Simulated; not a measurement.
Computed with DFT PBE, scalar-relativistic, plane waves, PAW. Plane waves to 420 eV, an 8×8×8 mesh through Γ for the 2-atom cell and 0.02 eV Gaussian smearing; no spin polarisation.

Energies over the elements count from the elements' standard structures at the same level (O₂ as a molecule), with no fitted energy shifts.

Q: Give a relaxed trial structure of a cubic wide-gap insulator with formula CaO, with a gap near 3.7 eV, a formation energy near −2.95 eV/atom and a density near 3.30 g/cm³, in a cell of 2 atoms. Its symmetry should be Fm-3m (No. 225).

A: CaO, space group Fm-3m (No. 225). Ca is surrounded by 6 O at 2.42 Å; O has 6 Ca at 2.42 Å.

```
CELL_PARAMETERS angstrom
0.00000 2.41549 2.41549
2.41549 0.00000 2.41549
2.41549 2.41549 0.00000
ATOMIC_POSITIONS crystal
Ca 0.50000 0.50000 0.50000
O 0.00000 0.00000 0.00000
```

The volume per atom is 14.09 Å³ and the density is 3.30 g/cm³. The formation energy is −2.947 eV/atom and the gap on the 8×8×8 mesh of the 2-atom cell is 3.66 eV.

The cell was reached from a generator's guess, though it ends in a space group that the Crystallography Open Database lists for this formula. The answer needn't be unique; the calculation gave this one.

Kohn–Sham gaps at this level usually fall short of measured ones. A later test with randomly moved atoms came back to the same energy, though modes that don't fit the test's cell weren't probed.

Wall time of the runs, where recorded: PBE cell relaxation (3 runs, 2 to 4 atoms), 1.2 to 63 s each; PBE single point (4 atoms), 4.2 s. They ran on one thread of Arm Neoverse V1. Launch command: `dft run input.yaml --threads 1 --pin off --max-ram 2560MiB --backend cpu --events-out ev --progress --plain --runs-dir out`. Each time covers all that its run computed. The hosts were shared, so the times are rough. The program was a development build.
